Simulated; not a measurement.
# Os, bcc: geometry optimisation

Computed with DFT, revPBE, plane waves (420 eV) with PAW, scalar-relativistic. The PAW files were generated under PBE, with cores re-solved for the functional.

k-point mesh 14×14×14, Fermi-Dirac smearing 0.1 eV, no spin polarisation. Cell and atoms relax.

Starting structure:

```xyz
1
Lattice="-1.5180 1.5180 1.5180 1.5180 -1.5180 1.5180 1.5180 1.5180 -1.5180" Properties=species:S:1:pos:R:3 pbc="T T T"
Os    0.0000    0.0000    0.0000
```

Problem. The pressure at the start is 25.1 GPa. By how much does the volume change?

Solution. From 13.99 to 14.91 Å³ per atom, 6.5 %. The final cell has a = 3.101 Å.

Problem. How much energy does the relaxation gain?

Solution. 67.4 meV per atom.

Timing: the revPBE relaxation behind this took 6.4 s (wall time) on 2 threads (processor not recorded). The program was a development build.
